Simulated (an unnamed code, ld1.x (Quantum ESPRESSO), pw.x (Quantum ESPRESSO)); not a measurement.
## Equation-of-state test of one PAW potential (Al)

ld1.x (Quantum ESPRESSO) 7.5 input, shortened:

```
&input
   title='Al', zed=13., rel=1, dft='PBE', iswitch=3,
   config='[Ne] 3s2 3p1 3d-2'
 /
 &inputp
   pseudotype=3, lpaw=.true., tm=.true., lloc=-1, rcloc=1.85,
   nlcc=.true., new_core_ps=.true.,
   which_augfun='PSQ', rmatch_augfun_nc=.true.
 /
5
3S  1  0   2.00   0.00  1.60  1.95  0.0
3S  1  0   0.00   2.45  1.60  1.95  0.0
3P  2  1   1.00   0.00  2.05  2.65  0.0
3P  2  1   0.00   0.40  2.05  2.65  0.0
3D  3  2  -2.00   0.15  1.50  2.00  0.0
 &test
   configts(1)='3s2 3p1'
 /
```

Atomic tests: cutoffs needed: 8 Ry and 10 Ry (the cutoffs (Ry, on a coarse ladder) from which the occupation-weighted sum of valence levels, in a spherical-Bessel basis at the reference potential, stays within 10 and 1 mRy of its value at 400 Ry); ghost test: no extra level below or beside the all-electron valence levels (s, p, d, f tested) (spherical-Bessel basis up to 400 Ry, 20 bohr box); largest excitation error: -19 meV (all-electron minus pseudo) for 3s1 3p0, out of 7 test configurations.

Crystal test: fcc Al in pw.x 7.5, no spin, 14³ k-points, Fermi–Dirac smearing 0.01 Ry, cutoffs 40/320 Ry. The reference is all-electron LAPW (unnamed code) with the same functional, mesh and smearing; V0 and B0 come from Birch–Murnaghan fits to the pressures at five volumes. Errors are pseudo minus all-electron; Δ is the rms difference of the E(V) curves that follow from these fits, minima aligned, over ±6 % about the mean V0. Mesh and smearing are coarse, so the numbers serve the comparison and aren't converged zero-temperature values; the lattice is a test structure that the element need not adopt.

| V (Å³/atom) | P all-electron (GPa) | P pseudo (GPa) |
| --- | --- | --- |
| 15.701 | 4.22 | 4.37 |
| 16.114 | 1.87 | 1.99 |
| 16.527 | -0.17 | -0.07 |
| 16.940 | -1.94 | -1.86 |
| 17.353 | -3.46 | -3.40 |

All-electron: a0 = 4.040 Å (V0 = 16.49 Å³/atom), B0 = 76.6 GPa.

Pseudopotential: mean pressure error (GPa): +0.10; a0 (Å): 4.042; a0 error (%): +0.04; B0 error (%): +0.5; Δ (meV/atom): 0.4.

Problem. At the middle volume, how do free energy and pressure move when the wave cutoff is lowered (ecutrho held at 320 Ry)?

Solution.

| cutoff (Ry) | shift of F (meV/atom) | shift of P (GPa) |
| --- | --- | --- |
| 18 | +4.4 | -0.08 |
| 24 | +0.7 | -0.00 |
| 32 | +0.3 | -0.00 |

The run at the middle volume (104 k-points, 5 iterations) took about 7 s on one core of a shared host (Neoverse-V1, 32 threads, 247 GiB, load 23).
